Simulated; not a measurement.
**Mo3Ir: a trial structure relaxed**

Aim: relax Mo3Ir from this start, TiAl3 (D0_22) type (I4/mmm, No. 139), and see where it ends.

Method: DFT PBE, scalar-relativistic, plane waves, PAW.

1 further run of the same task is left out (it didn't finish).

### 1 The structure to begin with

Symmetry: I4/mmm, No. 139, tetragonal system. Conventional cell: a = 3.831 Å, b = 3.831 Å, c = 8.558 Å, α = 90.00°, β = 90.00°, γ = 90.00°. Mo (site symmetry 4/mmm) is surrounded by 4 Ir at 2.71 Å and 8 Mo at 2.87 Å. Mo (site symmetry -4m2) has 8 Mo at 2.71 to 2.87 Å and 4 Ir at 2.87 Å as nearest neighbours. Ir (site symmetry 4/mmm) has 12 Mo at 2.71 to 2.87 Å as nearest neighbours.

Structure file:

```
Mo Ir
1.0
    -1.91553    1.91553    4.27884
     1.91553   -1.91553    4.27884
     1.91553    1.91553   -4.27884
Mo Ir
3 1
Direct
  0.50000 0.50000 0.00000
  0.25000 0.75000 0.50000
  0.75000 0.25000 0.50000
  0.00000 0.00000 0.00000
```

### 2 Probe: one point at the start

File input.yaml:

```yaml
crystal:
  lattice:
    - [-1.9155260496, 1.9155260496, 4.2788374095]
    - [1.9155260496, -1.9155260496, 4.2788374095]
    - [1.9155260496, 1.9155260496, -4.2788374095]
  atoms:
    - { symbol: Mo, position: [0.5, 0.5, 0.0] }
    - { symbol: Mo, position: [0.25, 0.75, 0.5] }
    - { symbol: Mo, position: [0.75, 0.25, 0.5] }
    - { symbol: Ir, position: [0.0, 0.0, 0.0] }
basis:
  ecutwfc: 420
kpoints:
  mp_grid: { grid: [6, 6, 6] }
hamiltonian:
  xc: pbe
scf:
  occupations: { method: gaussian, width: 0.1 }
  lower_state_search: "off"
output:
  forces: true
  stress: true
  eigenvalues: true
```

Launch:

```console
$ dft run input.yaml --threads 1 --pin off --max-ram 2560MiB --backend cpu --events-out ev --progress --plain --runs-dir out
```

Log, cut to the lines that bear on the results:

```text
[...]
SCF converged after 6 iterations
Free energy (F): -26803.103862 eV
[...]
E sigma→0 (E₀):  -26803.093189 eV
Entropy (-TS):   -0.021347 eV (-5.337 meV/atom)
Fermi energy:    21.123229 eV
[...]
--- Forces (eV/Å), atoms counted from 1 ---
  atom   1  Mo     0.00000000     0.00000000     0.00000000
  atom   2  Mo     0.00000000    -0.00000000     0.00000000
  atom   3  Mo     0.00000000    -0.00000000     0.00000000
  atom   4  Ir     0.00000000     0.00000000     0.00000000
[...]
--- Stress (GPa, compression-positive) ---
        2.011997      -0.000000       0.000000
       -0.000000       2.011997       0.000000
        0.000000      -0.000000     -11.467485
  P = ⅓ Tr σ = -2.4812 GPa (-24.812 kbar)
--- Band table (eV; the first three rows and the last of 30) ---
[...]
```

Run time: 4.4 s. Hardware: 1 thread of Intel Xeon Platinum 8488C (Sapphire Rapids), shared host; peak memory 0.41 GiB.

The probe gives pressure -2.5 GPa, largest force 0.00 eV/Å, gap on this mesh none (metal). By this gap the next run takes a mesh of 16×16×16.

### 3 Relaxing cell and atoms

input.yaml: that of step 2 with these lines changed.

```diff
@@ -13,3 +13,3 @@
 kpoints:
-  mp_grid: { grid: [6, 6, 6] }
+  mp_grid: { grid: [16, 16, 16] }
 hamiltonian:
@@ -18,3 +18,2 @@
   occupations: { method: gaussian, width: 0.1 }
-  lower_state_search: "off"
 output:
@@ -23 +22,6 @@
   eigenvalues: true
+relax:
+  adjacent_minimum: "off"
+  f_tol: 0.01
+  max_steps: 80
+  cell: { stress_tol: 0.05 }
```

Launch:

```console
$ dft run input.yaml --threads 1 --pin off --max-ram 2560MiB --backend cpu --events-out ev --progress --plain --runs-dir out
```

Log:

```text
Warning: RAYON_NUM_THREADS=1 ignored (pool sized by the plan → 1); use --threads N
Engine: dft, x86_64-unknown-linux-gnu
Pseudopotentials: kind: paw
Pseudopotential: Mo, paw, valence charge 14, recommended cutoff 420 eV (normal), Mo.paw
Pseudopotential: Ir, paw, valence charge 17, recommended cutoff 420 eV (normal), Ir.paw
Functional definition: PBE
  parameter kappa = 0.804
  parameter beta = 0.06672455060314922
  exchange = pbe_x(kappa = kappa, mu = beta*pi^2/3)
  correlation = pbe_c(beta = beta)
Crystal: 4 atoms, lattice volume = 62.800 Å³
Basis set: ecut = 420 eV, 1219 PW (Γ), exchange–correlation on 72×72×72 points (8 copies of the dense FFT grid, shifted against one another)
Bands: 36, of which v1, the nominal top of the filled ones, is band 30 counted from 1 (29 counted from 0)
Symmetry: 16 space group operations
Space group: I4/mmm (ITA 139), of the structure as read, at distance tolerance 4.0e-5 Å
k-points: 349 of 4096
Non-local potential: Mo, projectors of the file, l = 0: 3, l = 1: 2, l = 2: 2, l = 3: 1
Non-local potential: Ir, projectors of the file, l = 0: 3, l = 1: 2, l = 2: 2, l = 3: 1
PAW form: soft (Blöchl's): semilocal exchange-correlation on the pseudo side does not see the compensation charge
PAW one-centre angular grid: Mo, 590 points (default); XC on 64 Gauss nodes
PAW one-centre angular grid: Ir, 590 points (default); XC on 64 Gauss nodes
Initial density: superposition of atomic densities (neutral atoms: chi_scale 0, normalization atom), corrected by the library's trained network
Initial wavefunctions: pseudopotential atomic-orbital guess
Functional: x = pbe(κ = 0.804, μ = 0.2195149727645171), c = pbe(β = 0.06672455060314922)
SCF iter   1: F=—  HF=-26803.125391 eV  |F-HF|=—  |Δ(HF+E_count)|=         —  Δρ=8.79e-3  dr2=6.27e-2  ethr=1.77e-3  ⟨swp⟩=5.0  Hψ=41434  notcnv=0
preconditioner: auto → Kerker (q_TF=auto, 2.700 Å⁻¹)  [metal: Δε(μ)=0.001 eV  Ē_g=4.516 eV  σ=0.100 eV  W_gap=0.01  n_scr=14 (ndim 8)  ℏωp=24.3 eV  f_vac=0.000  D(μ)=4.56/eV (n_scr^D=44)]
SCF iter   2: F=—  HF=-26803.121639 eV  |F-HF|=—  |Δ(HF+E_count)|=   3.75e-3  Δρ=4.63e-3  dr2=1.88e-2  ethr=1.06e-4  ⟨swp⟩=1.0  Hψ=15356  notcnv=0
SCF iter   3: F=—  HF=-26803.119387 eV  |F-HF|=—  |Δ(HF+E_count)|=   2.25e-3  Δρ=5.78e-4  dr2=2.44e-4  ethr=3.18e-5  ⟨swp⟩=2.3  Hψ=14858  notcnv=0
SCF iter   4: F=—  HF=-26803.119338 eV  |F-HF|=—  |Δ(HF+E_count)|=   4.95e-5  Δρ=1.23e-4  dr2=1.45e-5  ethr=4.14e-7  ⟨swp⟩=2.1  Hψ=17092  notcnv=0
SCF iter   5: F=—  HF=-26803.119338 eV  |F-HF|=—  |Δ(HF+E_count)|=   6.34e-8  Δρ=3.51e-5  dr2=6.09e-7  ethr=2.46e-8  ⟨swp⟩=2.6  Hψ=18336  notcnv=0
SCF iter   6: F=-26803.119338 eV  HF=-26803.119338 eV  |F-HF|=4.13e-9  |Δ(HF+E_count)|=   3.26e-8  Δρ=6.70e-6  dr2=2.30e-8  ethr=1.69e-10  ⟨swp⟩=6.8  Hψ=47431  notcnv=0
SCF 1 converged in 6 iterations: F = -26803.119338 eV  dr2 = 2.30e-8
relax step   1: F+E_penalty+E_count = -26803.11933804 eV  Δ(F+E_penalty+E_count) = +0.000e0 eV  max|allowed force component| = 6.072e-18 eV/Å  Δτ_max = 0.0000 Å  P = -2.552 GPa  Ω = 62.800 Å³  (6 SCF iters, dr2 threshold 1.00e-7 eV, accepted)
Crystal: 4 atoms, lattice volume = 60.950 Å³
Basis set: ecut = 420 eV, 1185 PW (Γ), exchange–correlation on 72×72×72 points (8 copies of the dense FFT grid, shifted against one another)
Initial density: handed on by an earlier stage of this run
Initial wavefunctions: those handed on with the density
iter 1 solved again at ethr=1.32e-4 eV; its pass at ethr=3.10e-3 eV (dr2=7.77e-2 eV) is discarded
SCF iter   1: F=—  HF=-26803.248518 eV  |F-HF|=—  |Δ(HF+E_count)|=         —  Δρ=9.41e-3  dr2=7.74e-2  ethr=1.32e-4  ⟨swp⟩=1.0  Hψ=65462  notcnv=0
preconditioner: auto → Kerker (q_TF=auto, 2.714 Å⁻¹)  [metal: Δε(μ)=0.006 eV  Ē_g=4.680 eV  σ=0.100 eV  W_gap=0.03  n_scr=14 (ndim 8)  ℏωp=24.7 eV  f_vac=0.000  D(μ)=4.02/eV (n_scr^D=36)]
SCF iter   2: F=—  HF=-26803.243633 eV  |F-HF|=—  |Δ(HF+E_count)|=   4.89e-3  Δρ=4.91e-3  dr2=1.94e-2  ethr=1.31e-4  ⟨swp⟩=1.0  Hψ=12569  notcnv=0
SCF iter   3: F=—  HF=-26803.242132 eV  |F-HF|=—  |Δ(HF+E_count)|=   1.50e-3  Δρ=5.76e-4  dr2=1.59e-4  ethr=3.29e-5  ⟨swp⟩=1.9  Hψ=13299  notcnv=0  defer=3
SCF iter   4: F=—  HF=-26803.242136 eV  |F-HF|=—  |Δ(HF+E_count)|=   3.98e-6  Δρ=7.55e-5  dr2=1.99e-6  ethr=2.70e-7  ⟨swp⟩=2.6  Hψ=19253  notcnv=0  defer=3
iter 5 did not close the SCF: its close was put off for the readings that it lacked (scf_convergence_deferred on its scf_iter line)
SCF iter   5: F=-26803.242136 eV  HF=-26803.242136 eV  |F-HF|=1.86e-8  |Δ(HF+E_count)|=   4.74e-7  Δρ=1.15e-5  dr2=6.25e-8  ethr=3.38e-9  ⟨swp⟩=2.2  Hψ=20882  notcnv=0  defer=3
SCF iter   6: F=-26803.242136 eV  HF=-26803.242136 eV  |F-HF|=5.24e-10  |Δ(HF+E_count)|=   3.57e-9  Δρ=2.31e-6  dr2=2.46e-9  ethr=1.06e-10  ⟨swp⟩=2.1  Hψ=36965  notcnv=0
the search or the solves at the SCF's close seem to have found levels that the self-consistency loop had missed (the run counts 6). By its estimate they hold under 1e-12 electrons; where the run keeps them, the occupations were computed again with them
SCF 2 converged in 6 iterations: F = -26803.242136 eV  dr2 = 2.46e-9
relax step   2: F+E_penalty+E_count = -26803.24213617 eV  Δ(F+E_penalty+E_count) = -1.228e-1 eV  max|allowed force component| = 1.735e-17 eV/Å  Δτ_max = 0.0000 Å  P = +4.861 GPa  Ω = 60.950 Å³  energy of the carried Pulay correction = +5.572e-4 eV  (6 SCF iters, dr2 threshold 4.00e-7 eV, accepted)
Crystal: 4 atoms, lattice volume = 62.191 Å³
Basis set: ecut = 420 eV, 1217 PW (Γ), exchange–correlation on 72×72×72 points (8 copies of the dense FFT grid, shifted against one another)
iter 1 solved again at ethr=1.97e-5 eV; its pass at ethr=3.10e-3 eV (dr2=1.16e-2 eV) is discarded
SCF iter   1: F=—  HF=-26803.266888 eV  |F-HF|=—  |Δ(HF+E_count)|=         —  Δρ=3.70e-3  dr2=1.16e-2  ethr=1.97e-5  ⟨swp⟩=1.0  Hψ=68639  notcnv=0
preconditioner: auto → Kerker (q_TF=auto, 2.704 Å⁻¹)  [metal: Δε(μ)=0.002 eV  Ē_g=4.562 eV  σ=0.100 eV  W_gap=0.01  n_scr=14 (ndim 8)  ℏωp=24.5 eV  f_vac=0.000  D(μ)=4.23/eV (n_scr^D=36)]
SCF iter   2: F=—  HF=-26803.266317 eV  |F-HF|=—  |Δ(HF+E_count)|=   5.71e-4  Δρ=1.97e-3  dr2=2.96e-3  ethr=1.96e-5  ⟨swp⟩=1.0  Hψ=12567  notcnv=0
SCF iter   3: F=—  HF=-26803.266159 eV  |F-HF|=—  |Δ(HF+E_count)|=   1.58e-4  Δρ=2.39e-4  dr2=2.82e-5  ethr=5.02e-6  ⟨swp⟩=1.6  Hψ=12846  notcnv=0
SCF iter   4: F=—  HF=-26803.266159 eV  |F-HF|=—  |Δ(HF+E_count)|=   2.17e-7  Δρ=3.52e-5  dr2=5.45e-7  ethr=4.77e-8  ⟨swp⟩=2.4  Hψ=20616  notcnv=0
iter 5 did not close the SCF: its close was put off for the readings that it lacked (scf_convergence_deferred on its scf_iter line)
SCF iter   5: F=-26803.266159 eV  HF=-26803.266159 eV  |F-HF|=9.87e-9  |Δ(HF+E_count)|=   9.66e-9  Δρ=6.07e-6  dr2=2.44e-8  ethr=9.24e-10  ⟨swp⟩=2.2  Hψ=16601  notcnv=0
SCF iter   6: F=-26803.266159 eV  HF=-26803.266159 eV  |F-HF|=7.39e-10  |Δ(HF+E_count)|=   3.32e-9  Δρ=1.42e-6  dr2=1.54e-9  ethr=4.13e-11  ⟨swp⟩=1.5  Hψ=34569  notcnv=0
the search or the solves at the SCF's close seem to have found levels that the self-consistency loop had missed (the run counts 2). By its estimate they hold under 1e-12 electrons; where the run keeps them, the occupations were computed again with them
SCF 3 converged in 6 iterations: F = -26803.266159 eV  dr2 = 1.54e-9
relax step   3: F+E_penalty+E_count = -26803.26615911 eV  Δ(F+E_penalty+E_count) = -2.402e-2 eV  max|allowed force component| = 1.301e-17 eV/Å  Δτ_max = 0.0000 Å  P = -0.945 GPa  Ω = 62.191 Å³  energy of the carried Pulay correction = +1.415e-4 eV  (6 SCF iters, dr2 threshold 4.00e-7 eV, accepted)
Crystal: 4 atoms, lattice volume = 61.978 Å³
iter 1 solved again at ethr=3.31e-8 eV; its pass at ethr=3.10e-3 eV (dr2=1.95e-5 eV) is discarded
SCF iter   1: F=—  HF=-26803.266863 eV  |F-HF|=—  |Δ(HF+E_count)|=         —  Δρ=2.08e-4  dr2=1.98e-5  ethr=3.31e-8  ⟨swp⟩=3.4  Hψ=65812  notcnv=0
preconditioner: auto → Kerker (q_TF=auto, 2.706 Å⁻¹)  [metal: Δε(μ)=0.001 eV  Ē_g=4.581 eV  σ=0.100 eV  W_gap=0.00  n_scr=14 (ndim 8)  ℏωp=24.5 eV  f_vac=0.000  D(μ)=4.20/eV (n_scr^D=36)]
SCF iter   2: F=—  HF=-26803.266865 eV  |F-HF|=—  |Δ(HF+E_count)|=   1.07e-6  Δρ=1.14e-4  dr2=4.58e-6  ethr=3.31e-8  ⟨swp⟩=1.0  Hψ=12570  notcnv=0
iter 3 did not close the SCF: its close was put off for the readings that it lacked (scf_convergence_deferred on its scf_iter line)
SCF iter   3: F=-26803.266865 eV  HF=-26803.266865 eV  |F-HF|=1.43e-8  |Δ(HF+E_count)|=   7.40e-7  Δρ=1.87e-5  dr2=1.38e-7  ethr=7.76e-9  ⟨swp⟩=1.4  Hψ=13359  notcnv=0
iter 4 did not close the SCF: its close was put off for the readings that it lacked (scf_convergence_deferred on its scf_iter line)
SCF iter   4: F=-26803.266865 eV  HF=-26803.266865 eV  |F-HF|=1.64e-9  |Δ(HF+E_count)|=   1.02e-8  Δρ=2.30e-6  dr2=3.43e-9  ethr=2.33e-10  ⟨swp⟩=2.4  Hψ=20488  notcnv=0
iter 5 did not close the SCF: its close was put off for the readings that it lacked (scf_convergence_deferred on its scf_iter line)
SCF iter   5: F=-26803.266865 eV  HF=-26803.266865 eV  |F-HF|=3.64e-11  |Δ(HF+E_count)|=  2.26e-10  Δρ=4.22e-7  dr2=1.09e-10  ethr=5.82e-12  ⟨swp⟩=2.0  Hψ=17002  notcnv=0
SCF iter   6: F=-26803.266865 eV  HF=-26803.266865 eV  |F-HF|=3.64e-12  |Δ(HF+E_count)|=  2.18e-11  Δρ=1.38e-7  dr2=1.22e-11  ethr=1.00e-12  ⟨swp⟩=1.0  Hψ=26526  notcnv=0
SCF 4 converged in 6 iterations: F = -26803.266865 eV  dr2 = 1.22e-11
relax step   4: F+E_penalty+E_count = -26803.26686525 eV  Δ(F+E_penalty+E_count) = -7.061e-4 eV  max|allowed force component| = 1.735e-17 eV/Å  Δτ_max = 0.0000 Å  P = -0.014 GPa  Ω = 61.978 Å³  energy of the carried Pulay correction = +2.098e-4 eV  (6 SCF iters, dr2 threshold 4.00e-7 eV, accepted)
Initial wavefunctions: pseudopotential atomic-orbital guess (no wavefunctions were taken with the density)
iter 1 solved again at ethr=4.34e-8 eV; its pass at ethr=3.10e-3 eV (dr2=2.56e-5 eV) is discarded
SCF iter   1: F=—  HF=-26803.266587 eV  |F-HF|=—  |Δ(HF+E_count)|=         —  Δρ=2.13e-4  dr2=2.02e-6  ethr=4.34e-8  ⟨swp⟩=3.0  Hψ=72488  notcnv=0
SCF iter   2: F=—  HF=-26803.266607 eV  |F-HF|=—  |Δ(HF+E_count)|=   1.93e-5  Δρ=1.08e-4  dr2=4.82e-7  ethr=3.42e-9  ⟨swp⟩=1.4  Hψ=16353  notcnv=0
SCF iter   3: F=—  HF=-26803.266614 eV  |F-HF|=—  |Δ(HF+E_count)|=   7.65e-6  Δρ=7.06e-6  dr2=6.54e-9  ethr=8.16e-10  ⟨swp⟩=2.8  Hψ=22653  notcnv=0
SCF iter   4: F=—  HF=-26803.266614 eV  |F-HF|=—  |Δ(HF+E_count)|=   1.56e-8  Δρ=5.45e-7  dr2=7.66e-11  ethr=1.11e-11  ⟨swp⟩=2.0  Hψ=18323  notcnv=0
iter 5 did not close the SCF: its close was put off for the readings that it lacked (scf_convergence_deferred on its scf_iter line)
SCF iter   5: F=-26803.266614 eV  HF=-26803.266614 eV  |F-HF|=7.28e-12  |Δ(HF+E_count)|=  9.09e-11  Δρ=1.39e-7  dr2=4.10e-12  ethr=1.00e-12  ⟨swp⟩=1.0  Hψ=12564  notcnv=0
iter 6 did not close the SCF: its close was put off for the readings that it lacked (scf_convergence_deferred on its scf_iter line)
SCF iter   6: F=-26803.266614 eV  HF=-26803.266614 eV  |F-HF|=3.64e-12  |Δ(HF+E_count)|=  1.09e-11  Δρ=1.78e-8  dr2=1.02e-13  ethr=1.00e-12  ⟨swp⟩=1.0  Hψ=12564  notcnv=0
iter 7 did not close the SCF: its close was put off for the readings that it lacked (scf_convergence_deferred on its scf_iter line)
SCF iter   7: F=-26803.266614 eV  HF=-26803.266614 eV  |F-HF|=0.00e0  |Δ(HF+E_count)|=  3.64e-12  Δρ=3.13e-9  dr2=3.43e-15  ethr=1.00e-12  ⟨swp⟩=1.0  Hψ=12564  notcnv=0
iter 8 did not close the SCF: its close was put off for the readings that it lacked (scf_convergence_deferred on its scf_iter line)
SCF iter   8: F=-26803.266614 eV  HF=-26803.266614 eV  |F-HF|=3.64e-12  |Δ(HF+E_count)|=  7.28e-12  Δρ=5.69e-10  dr2=1.33e-16  ethr=1.00e-12  ⟨swp⟩=1.0  Hψ=12564  notcnv=0
SCF iter   9: F=-26803.266614 eV  HF=-26803.266614 eV  |F-HF|=7.28e-12  |Δ(HF+E_count)|=  3.64e-12  Δρ=1.05e-10  dr2=4.97e-18  ethr=1.00e-12  ⟨swp⟩=1.0  Hψ=26525  notcnv=0
SCF 5 converged in 9 iterations: F = -26803.266614 eV  dr2 = 4.97e-18
relax step   5: F+E_penalty+E_count = -26803.26661425 eV  Δ(F+E_penalty+E_count) = +2.510e-4 eV  max|allowed force component| = 1.735e-17 eV/Å  Δτ_max = 0.0000 Å  P = -0.016 GPa  Ω = 61.978 Å³  stress off target by 2.92e-2 GPa  SCF on the basis re-selected at this cell (its energy is not comparable with the rows above)  (9 SCF iters)
basis re-selected at this cell: Δ(F+E_penalty+E_count) = +2.510e-4 eV, ΔP = -0.002 GPa vs the last step (what re-selecting the basis moved, of the pressure what is left beyond the Pulay correction that the steps carried, after the strain that the cell walked since its last selection, with what the two solves' SCF thresholds leave and, on support functions, any second-order correction that the steps lacked; it is no measure of the basis error at this ecutwfc). This SCF's stress stands 2.92e-2 GPa from its target on what of the cell is left free (relax.cell.stress_tol is 5.00e-2 GPa) and its largest allowed force component is 1.73e-17 eV/Å (relax.f_tol is 1.00e-2 eV/Å): within both
SCF converged after 9 iterations
Free energy (F): -26803.266614 eV
Harris-Foulkes:  -26803.266614 eV  (|F-HF|=7.28e-12)
Internal energy: -26803.245622 eV  (E = F + TS)
E sigma→0 (E₀):  -26803.256118 eV
Entropy (-TS):   -0.020993 eV (-5.248 meV/atom)
Fermi energy:    21.400187 eV
--- Per-component energies (eV) ---
  E_band       = -281.127491
  E_kinetic    = 1944.297098
  E_local      = -3556.671103  (includes V_loc(G=0)·N_el)
  E_nonlocal   = 501.144164
  E_hartree    = 1240.267096
  E_xc         = -818.236911
  E_vxc        = -986.874734  (∫ρ·V_xc dr)
  E_paw        = -18827.026166  (= ΣΔE_a)
  E_vpaw       = -663.557286  (= ΣTr[D̂ρ^β])
  E_aug_tail   = 0.000178  (compensation charges beyond the density's cutoff)
  E_ewald      = -7287.019977
  E_smearing   = -0.020993  (= −TS)
  E_closure    = 0.000000  (closes the sum)
  Σ components = -26803.266614   (vs F -26803.266614, Δ=0.00e0)
--- Forces (eV/Å), atoms counted from 1 ---
  atom   1  Mo     0.00000000     0.00000000     0.00000000
  atom   2  Mo    -0.00000000     0.00000000    -0.00000000
  atom   3  Mo     0.00000000     0.00000000     0.00000000
  atom   4  Ir    -0.00000000    -0.00000000    -0.00000000
  max |Σ_I F_I| component: 9.35e-29 eV/Å
--- Stress (GPa, compression-positive) ---
       -0.029213      -0.000000       0.000000
       -0.000000      -0.029213      -0.000000
        0.000000      -0.000000       0.010662
  P = ⅓ Tr σ = -0.0159 GPa (-0.159 kbar)
--- Band table (eV; the first three rows and the last of 349) ---
  k-point 0: bands = ["-70.6502", "-39.4547", "-39.2071", "-39.1788", "-27.5550", "-27.5550", "-27.4695", "-13.8647", "-13.7450", "-13.7450", "-13.4446", "-13.4446", "-13.3539", "-12.9485", "-12.9485", "-12.8918", "13.5516", "15.7799", "16.3219", "16.7910", "17.5097", "18.2515", "18.2515", "19.1975", "19.1975", "19.6884", "20.3471", "20.3471", "20.9193", "22.5477", "22.7040", "22.8609", "24.6116", "24.9326", "24.9481", "25.4081"]
  k-point 1: bands = ["-70.6502", "-39.4502", "-39.2106", "-39.1798", "-27.5553", "-27.5547", "-27.4694", "-13.8736", "-13.7342", "-13.7156", "-13.4849", "-13.4489", "-13.3163", "-12.9807", "-12.9464", "-12.8948", "13.6615", "15.8645", "16.4041", "16.8644", "17.5818", "18.1712", "18.3111", "18.9988", "19.2764", "19.7584", "20.2862", "20.3565", "20.9844", "22.5791", "22.6213", "22.8818", "23.7289", "24.7402", "24.7789", "25.3269"]
  k-point 2: bands = ["-70.6502", "-39.4371", "-39.2208", "-39.1828", "-27.5561", "-27.5541", "-27.4692", "-13.8962", "-13.7050", "-13.6314", "-13.5513", "-13.4618", "-13.2570", "-13.0698", "-12.9407", "-12.9039", "13.9789", "16.0845", "16.6648", "17.0800", "17.7872", "17.9415", "18.4729", "18.5307", "19.5085", "19.9397", "20.1487", "20.4104", "21.0303", "22.3960", "22.5703", "22.6458", "22.9229", "24.3395", "24.3529", "25.0167"]
  k-point 348: bands = ["-70.6502", "-39.3970", "-39.2392", "-39.2077", "-27.5556", "-27.5556", "-27.4632", "-13.8796", "-13.8796", "-13.5483", "-13.3333", "-13.2566", "-13.2312", "-13.2312", "-13.0160", "-13.0160", "15.3607", "15.5934", "15.9734", "16.3185", "16.3185", "16.6985", "17.2251", "18.3114", "20.0307", "21.0331", "21.3854", "21.3854", "22.5671", "22.5671", "22.8328", "24.4226", "24.5520", "24.8840", "25.1348", "25.1348"]
--- Relaxed structure (4 steps of the walk, 4 accepted, 1 SCFs on fresh bases) ---
  F+E_penalty+E_count = -26803.26661425 eV   max|allowed force component| = 1.735e-17 eV/Å   (the final SCF, on the basis selected at the relaxed cell)
  cell:  # Å, volume = 61.9784 Å³
    - [-1.960467201653456, 1.960467201653456, 4.031451247304491]
    - [1.960467201653456, -1.960467201653456, 4.031451247304491]
    - [1.960467201653456, 1.960467201653456, -4.031451247304491]
  atoms:
    - { symbol: Mo, position: [0.5, 0.5, 6.219060600328538e-35] }
    - { symbol: Mo, position: [0.25000000000000006, 0.75, 0.5] }
    - { symbol: Mo, position: [0.75, 0.25000000000000006, 0.5] }
    - { symbol: Ir, position: [-5.366014887858798e-37, 6.680117682721491e-36, 3.6819995772996794e-36] }
```

Run time: 2.5 min. Hardware: 1 thread of Intel Xeon Platinum 8488C (Sapphire Rapids), shared host; peak memory 0.85 GiB.

Step by step:

| step | E - E(step 1) (eV/cell) | largest force component (eV/Å) | pressure (GPa) | volume (Å³) |
| --- | --- | --- | --- | --- |
| 1 | 0.0000 | 0.0000 | -2.55 | 62.80 |
| 2 | -0.1228 | 0.0000 | 4.86 | 60.95 |
| 3 | -0.1468 | 0.0000 | -0.94 | 62.19 |
| 4 | -0.1475 | 0.0000 | -0.01 | 61.98 |
| 5 | -0.1473 | 0.0000 | -0.02 | 61.98 |

Step 1 is the start. Step 5 repeats the geometry before it on a plane-wave basis chosen anew for that cell, so its energy need not be comparable with the rows above.

Lengths and angles in the start's conventional setting:

|  | before | after | change |
| --- | --- | --- | --- |
| a (Å) | 3.831 | 3.921 | +2.3 % |
| b (Å) | 3.831 | 3.921 | +2.3 % |
| c (Å) | 8.558 | 8.063 | -5.8 % |
| volume (Å³/atom) | 15.70 | 15.49 | -1.3 % |
| shortest distance (Å) | 2.709 | 2.773 | +2.3 % |
| space group (0.01 Å) | I4/mmm | I4/mmm | same |

Forces and stress were held to the start's 16 operations: a distortion of lower symmetry was not tested.

### 4 Results

Formation energies count from the elements, computed with the same settings in runs not shown here.

```
                          quantity                                                                      value
               cell (conventional)  a = 3.921 Å, b = 3.921 Å, c = 8.063 Å, α = 90.00°, β = 90.00°, γ = 90.00°
                       space group                                                           I4/mmm (No. 139)
                            volume                                                              15.49 Å³/atom
                   gap on the mesh                                                               none (metal)
formation energy from the elements                                                             +0.032 eV/atom
```

The space group stayed I4/mmm, and from the first guess the volume went from 15.70 to 15.49 Å³/atom. The formation energy of +0.03 eV/atom is positive, so the elements lie lower than this structure; another structure of the compound can lie lower. The runs treat Ir without spin-orbit coupling.
